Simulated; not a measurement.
AlBO₃ on the sites of β-Ga2O3, 10 atoms and 48 valence electrons in a cell of about 85 Å³, was run 7 times, each time on 4 threads of Arm Neoverse V2 (shared host). The times are single readings and vary with the host's load.

| run | k mesh | irreducible k | cutoff (eV) | plane waves | bands | SCF iterations | wall time | peak host memory (GiB) |
| --- | --- | --- | --- | --- | --- | --- | --- | --- |
| relaxation, PBE | 8×8×4 | 78 | 420 | 1713 | 34 | 274 | 3.2 min | 0.48 |
| relaxation, r2SCAN | 8×8×4 | 78 | 500 | 2157 | 34 | 42 | 85 s | 0.67 |
| bands, PBE | 10×10×4 | 117 | 420 | 1661 | 30 | 7 | 12 s | 0.5 |
| single point, r2SCAN | 10×10×4 | 117 | 500 | 2157 | 30 | 8 | 22 s | 0.69 |
| single point, HSE06 | 6×6×4 | 47 | 420 | 1661 | 30 | 15 | 2.9 min | 3.2 |
| field response, r2SCAN | 8×8×4 | 132 | 500 | 2157 | 34 | 14 | 4.3 min | 3 |
| single point, PBE0 | 6×6×4 | 47 | 420 | 1661 | 30 | 14 | 2.8 min | 3.2 |

The slowest run (field response, r2SCAN) took about 22 times as long as the quickest (bands, PBE).
